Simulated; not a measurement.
Computed with DFT PBE, scalar-relativistic, plane waves, PAW. All cells share a 420 eV cutoff and Γ-centred k meshes spaced at most about 0.3 Å⁻¹ (about 0.25 or finer for metals, 2π included). No spin polarisation.

These are static total energies at zero pressure.

Two forms of As₃Se were relaxed alike.

A.

```xyz
8
Lattice="6.6119 0.0000 0.0000 -3.3059 5.7261 0.0000 0.0000 0.0000 5.0132" Properties=species:S:1:pos:R:3 pbc="T T T"
As    2.2622    0.0000    3.2131
As   -1.1311    1.9591    3.2131
As   -2.1748    3.7669    1.8001
As    2.1748    3.7669    3.2131
As    4.3497    0.0000    1.8001
As    1.1311    1.9591    1.8001
Se    3.3059    1.9087    0.0000
Se    0.0000    3.8174    0.0000
```

B.

```xyz
4
Lattice="3.7995 0.0000 0.0000 0.0000 5.5500 0.0000 0.0000 0.0000 4.1519" Properties=species:S:1:pos:R:3 pbc="T T T"
As    1.8998    2.7750    2.5870
As    0.0000    2.7750    0.9194
As    1.8998    0.0000    2.7799
Se    0.0000    0.0000    0.6889
```

Question: Which form is favoured at zero pressure, and by what margin per atom?

Answer: B is lower, by 7 meV/atom. A has space group P-31m (No. 162), 23.7 Å³/atom and no gap on its mesh; B has space group Pmm2 (No. 25), 21.9 Å³/atom and no gap. Counting As atoms around Se (those within 1.25 times the shortest such distance or 1.15 times the sum of covalent radii; the shortest distance is added where it is long for a bond), A has Se 6 from 2.8 Å and B has Se 6. A holds As–As nets (shortest 2.52 Å); B holds As–As chains (shortest 2.53 Å). The denser one is the lower, and pressure would at first widen the difference. Even the lower one lies +0.09 eV/atom against the reference forms of the elements (uncorrected), so neither is stable at this level. In A, As is surrounded by 3 As at 2.52–2.67 Å and 2 Se at 2.82 Å; Se is surrounded by 6 As at 2.82 Å. In B, As on its first site has 2 As at 2.53 Å, 2 As at 2.78 Å and 2 As at 3.13 Å; As on its second site is surrounded by 2 As at 2.53 Å, 2 Se at 2.78 Å and 2 As at 3.13 Å; Se has 6 As at 2.78–2.83 Å; 1 more site not described. Both come from invented guesses. The lowest form computed isn't among them: it has space group P2_1/m (No. 11), 23.3 Å³/atom and lies 54 meV/atom below the best shown.

The k mesh leaves some 4 meV/atom of noise in the energy of each metallic cell. In Pmm2 an odd number of electrons in the primitive cell allows no gap without spin; a larger cell or a magnetic state could open one. Cells relaxed within their symmetry can be saddle points. Some structure types and database cells were kept out of the candidates from the start, so a known form may be missing.
